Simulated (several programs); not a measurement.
# NiO2 (1T monolayer) from semi-empirical methods to plane-wave DFT

A free-standing 1T monolayer of NiO2, relaxed with r2SCAN in the unnamed code, was computed with several methods. In-plane lattice: a = 2.774 Å, b = 2.774 Å, γ = 120.0°; thickness between the outer nuclei 1.88 Å. Around Ni lie 6 O at 1.86 Å; around O lie 3 Ni at 1.86 Å. No spin polarisation. The prototype was imposed, so other structures may be more stable.

```xyz
3
Lattice="2.7735 0.0000 0.0000 -1.3868 2.4019 0.0000 0.0000 0.0000 28.1521" Properties=species:S:1:pos:R:3 pbc="T T F"
Ni    0.0000    0.0000    9.0000
O     0.0000    1.6013    9.9405
O     1.3868    0.8006    8.0595
```
Two periodic directions, a and b.

Gaps and times are for a single point on this cell. Times are rough, from shared hosts (AMD EPYC 7R13 Processor; Arm Neoverse V1; NVIDIA H100 80GB HBM3), and each method has its own mesh and cell size. PM6 (MOPAC), PM7 (MOPAC), GFN1-xTB (tblite), GFN2-xTB (tblite) treat a cluster of cells at its zone centre, which samples few k points: where these miss a band edge, the gap comes out too large for that reason alone. Gaps from k meshes are read at a limited set of points (mesh, symmetry points, PBE's band edges), so each method's own least gap may be somewhat smaller. xTB and the PM methods were fitted mostly to molecules, and can miss a solid's gap by electronvolts. Minimal bases can be far off for gaps. Times of the plane-wave ladder aren't listed, since it ran on unlike processors and cards. The open d shell was run without spin, which may not be the ground state of these methods, hybrids least of all. GLLB-SC's gap includes the derivative discontinuity. d marks a direct gap, i an indirect one (no mark: not told apart), a dash a value that wasn't computed or didn't pass its checks.

```csv
method,kind,gap (eV),atoms computed,processor time
GFN1-xTB (tblite),tight binding,1.93,cluster,–
GFN2-xTB (tblite),tight binding,2.06,cluster,–
PM6 (MOPAC),semi-empirical,8.33,cluster,–
light PBE (260 eV and a coarse mesh),light plane-wave,1.40 i,3,2.2 s
LDA,semilocal,1.25 i,3,–
PBE,semilocal,1.38 i,3,–
PM7 (MOPAC),semi-empirical,6.49,cluster,–
PBE/single zeta (GPAW),small basis,1.24 i,3,–
r2SCAN,semilocal,1.84 i,3,–
PBE0,hybrid,4.00 i,3,–
LC-ωPBE,hybrid,8.35 d,3,–
Hartree-Fock,exact exchange,11.59 i,3,–
HSE06,hybrid,3.26 i,3,–
GLLB-SC (GPAW),model potential,2.62,3,–
```
